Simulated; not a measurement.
**Calculated Fe-57 Mössbauer parameters for FeBiO3 at a changed volume**

Cell: a diffraction structure from the COD, relaxed with PBE at fixed cell and then changed (volume scaled by 1.02, ions relaxed).

Space group R3c:H (No. 161); a = 5.6139, c = 13.9442 Å, γ = 120.00°.

| site | Wyckoff | site symmetry | x | y | z |
| --- | --- | --- | --- | --- | --- |
| Fe | 6a | 3. | 0.6667 | 0.3333 | 0.3051 |
| Bi | 6a | 3. | 0.0000 | 0.0000 | 0.1957 |
| O | 18b | 1 | 0.0161 | 0.4350 | 0.2429 |

One atom of each set is listed; the run and its k-mesh use a cell of 10 atoms with edges of 5.61, 5.61, 5.67 Å.

The numbers come from a DFT calculation (PBE, plane waves and PAW, scalar-relativistic, collinear spin, 420 eV cutoff, Γ-centred 7×8×7 k-points, Fermi–Dirac smearing 0.02 eV). Start moments as typed (μB): 5 on each Fe, none on the rest. The program fits them to the shells of the files, so those used differ somewhat.

Isomer shifts (against α-Fe) follow from the electron density at the nucleus, δ = α(ρ − ρ₀), with α = -0.366 mm s⁻¹ a₀³ and ρ₀ = 14904.00 a₀⁻³ from a line fitted to 10 measured compounds at this level of theory (rms miss 0.11 mm/s). ΔE_Q = ½eQV_zz(1 + η²/3)^½ with Q = 0.160 b for the 14.4 keV state. B_c is the Fermi-contact field along the atom's own moment; orbital and dipolar fields are not included.

Task: Where do the absorption lines lie when the magnetic splitting is averaged out (above the ordering temperature, with the gradients of this state)?

Result: Fe (2 atoms a cell): δ = 0.58, |ΔE_Q| = 0.48 mm/s, a doublet at 0.34 and 0.82 mm/s.

Task: And the six lines of Fe from the contact field alone, leaving the quadrupole term aside?

Result: With |B_c| = 33.7 T and nuclear moments 0.090604 and -0.15532 μN the lines lie at -4.86, -2.57, -0.28, 1.44, 3.72, 6.01 mm/s, in the ratio 3:2:1:1:2:3 for a powder. High-spin Fe(III) in oxides shows about 50 T, so a measured sextet would be far wider.

The moments were started parallel, and the run ended with some of them reversed. With these PAW files V_zz is typically within 2 to 3 % of all-electron values, but misses above 10 % occur on Fe. The magnetic order is the one that the run reached from its start moments, not necessarily the measured one. Semilocal functionals underestimate the core's spin polarisation, so contact fields of ionic iron come out too small in magnitude.

The relaxation (5 steps) took 2.4 min of wall time (9.2 min of CPU time) and 3.2 GiB at its peak, on 4 threads of AMD EPYC 9R45 96-Core Processor (Zen 5) (x86_64; 16 cores open to the job, memory cap 8.0 GiB, no GPU), a shared host with a load of 0.4 a core.
